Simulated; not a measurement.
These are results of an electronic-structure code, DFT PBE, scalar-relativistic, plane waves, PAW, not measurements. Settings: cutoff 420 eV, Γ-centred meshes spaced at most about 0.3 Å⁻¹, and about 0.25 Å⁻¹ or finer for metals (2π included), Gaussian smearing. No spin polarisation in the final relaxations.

All energies are static (0 K, no zero-point motion). All come from trial cells, and lower structures may exist.

Question: These unrelaxed guesses for InGa5N6 are each relaxed within their symmetry. Order them by the energy at which they end, lowest first.
A.

```
In Ga N
1.0
     3.48752    0.00000    0.00000
    -1.74376    3.02028    0.00000
     0.00000    0.00000   17.08527
In Ga N
1 5 6
Direct
  0.00000 0.00000 0.50000
  0.33333 0.66667 0.83333
  0.66667 0.33333 0.66667
  0.33333 0.66667 0.33333
  0.66667 0.33333 0.16667
  0.00000 0.00000 0.00000
  0.66667 0.33333 0.91667
  0.00000 0.00000 0.75000
  0.33333 0.66667 0.58333
  0.66667 0.33333 0.41667
  0.00000 0.00000 0.25000
  0.33333 0.66667 0.08333
```

B.

```
In Ga N
1.0
     2.46605   -7.39814    0.00000
     2.46605    7.39814    0.00000
     0.00000    0.00000    4.93209
In Ga N
1 5 6
Direct
  0.50000 0.50000 0.50000
  0.00000 0.00000 0.00000
  0.16667 0.83333 0.50000
  0.33333 0.66667 0.00000
  0.66667 0.33333 0.00000
  0.83333 0.16667 0.50000
  0.83333 0.16667 0.00000
  0.33333 0.66667 0.50000
  0.50000 0.50000 0.00000
  0.66667 0.33333 0.50000
  0.00000 0.00000 0.50000
  0.16667 0.83333 0.00000
```

Answer: A (ends in P-3m1, 0 meV/atom), B (ends in Cmmm, 20 meV/atom). Even the lowest end lies +0.12 eV/atom against the elements.

Cells relaxed within their symmetry can be saddle points. Some types were kept out of the candidates beforehand, so the set may lack a known form.

Of two of the runs behind this (PBE cell relaxation; inputs of 12 atoms), the shorter took 5.5 min of wall time and the longer 17 min, on one thread of Intel Xeon at 2.5 GHz (Skylake/Cascade Lake). Launch command: `dft run input.yaml --threads 1 --pin off --max-ram 2560MiB --backend cpu --events-out ev --progress --plain --runs-dir out`. The hosts were shared, so the times are rough. The program was a development build.
